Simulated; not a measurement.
Rb₂TiF₆: reading a single point

```
Ti Rb F
1.0
     6.07578    0.09697    0.01348
    -2.95391    5.21626    0.05486
     0.01086    0.05729    5.04811
Ti Rb F
1 2 6
Direct
  0.03455 0.02596 0.99495
  0.67112 0.34822 0.29263
  0.32438 0.67301 0.71627
  0.16029 0.88227 0.19973
  0.14028 0.30174 0.20014
  0.69689 0.87487 0.21662
  0.85895 0.16236 0.79279
  0.28496 0.14662 0.76253
  0.85069 0.70746 0.76962
```

Level: PBEsol, collinear spin; 420 eV; 4×4×4 (shifted by 0.5, 0.5, 0.5 steps) mesh; fermi-dirac occupations (width 0.1 eV); the program, fixed geometry.

The state carries no moments; the state need not be the lowest.

Problem. Which orbitals make up the band edges?

Solution. Within 0.7 eV of the edges, the states project mainly on F p (98 %) below the gap and on Ti d (80 %) and F p (17 %) above it.

Problem. What do density and ELF say about some of the short contacts?

Solution. Ti–F at 1.73 Å: least valence density 1.19 e/Å³ and ELF 0.26 there. Rb–F at 2.95 Å: least valence density 0.08 e/Å³ and ELF 0.03 there, a closed-shell (ionic or weak) contact. These are pseudo-fields; inside the PAW spheres they differ from the all-electron ones.

Problem. Is it stable against the elements?

Solution. -3.18 eV an atom against the elements' usual phases (free molecules for gases, crystals otherwise, with no correction for O₂ or N₂), so it is bound against them; other compounds may still compete. Relaxing would lower it.

Problem. Which atom feels the largest force, and which way?

Solution. The largest is on Ti1: 5.73 eV/Å, components (-5.34, -1.65, -1.29). It makes 131° with the line to a nearest neighbour, F4 at 1.73 Å.

Problem. Metal or insulator? Give the gap.

Solution. The gap on the k mesh is 4.10 eV; the mesh may miss the band edges, so the true gap of this level can be smaller.

Problem. Is the cell too large or too small?

Solution. The pressure is -0.6 GPa (compression positive), so with the atoms held at these fractions the cell would first shrink; the forces are large, so a full relaxation may end otherwise. The principal stresses -3.0, -2.0, 3.1 GPa differ, so its shape would change too.

Origin: a cell with some sites substituted, so it need not be a known compound. Caveats: the input typed no starting moments; an odd or shifted mesh can miss the band edges, so this level's true gap may be smaller; atoms or cell far from equilibrium.

Cost: the run behind this (9 atoms in its input) took 13 s on 2 threads (processor not recorded). The program was a development build.
